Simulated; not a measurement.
# Two states of FeI$_{2}$

```
CELL_PARAMETERS angstrom
3.97310 0.00000 0.00000
0.12269 6.68459 0.00000
0.00000 0.00000 19.28516
ATOMIC_POSITIONS crystal
Fe 0.24487 0.99943 0.49988
I 0.76026 0.24294 0.55925
I 0.77787 0.74949 0.44075
```

Single point with PBE, dipole correction along c. Cutoff 420 eV, PAW datasets, 5×3×1 (shifted by 0.5, 0, 0 steps) k mesh, cold filling (width 0.0322 eV).

State A: Fe1 up (collinear spin). State B: no moments (no spin polarisation).

**Question.** Which state is lower, and how do they differ?

**Answer.** State A is lower by 621.0 meV an atom at zero smearing.

| state | free energy (meV/atom) | largest moment in a small sphere (μB) | net moment (μB/cell) | gap on mesh (eV) | pressure (GPa) | largest force (eV/Å) |
| --- | --- | --- | --- | --- | --- | --- |
| A | 0.0 | 3.46 | 4.00 | 0.29 | -0.5 | 0.85 |
| B | 620.8 | 0.00 | 0.00 | metal | -1.4 | 1.88 |

Origin: a slab in vacuum, so it need not be a known compound. Caveats: the exchange-correlation potential is rough where the density is thin; an odd or shifted mesh can miss the band edges, so this level's true gap may be smaller; no spin-orbit coupling, which can shift this gap by tenths of an eV; gaps of Fe, Co and Ni magnets come out low on these datasets; stress is the mean over slab and vacuum; the k mesh is coarse if the cell is a metal; atoms or cell far from equilibrium.

Of two timed runs behind this (inputs of 3 atoms), the shorter took 62 s of wall time and the longer 98 s, on one thread (processor not recorded). The program was a development build.
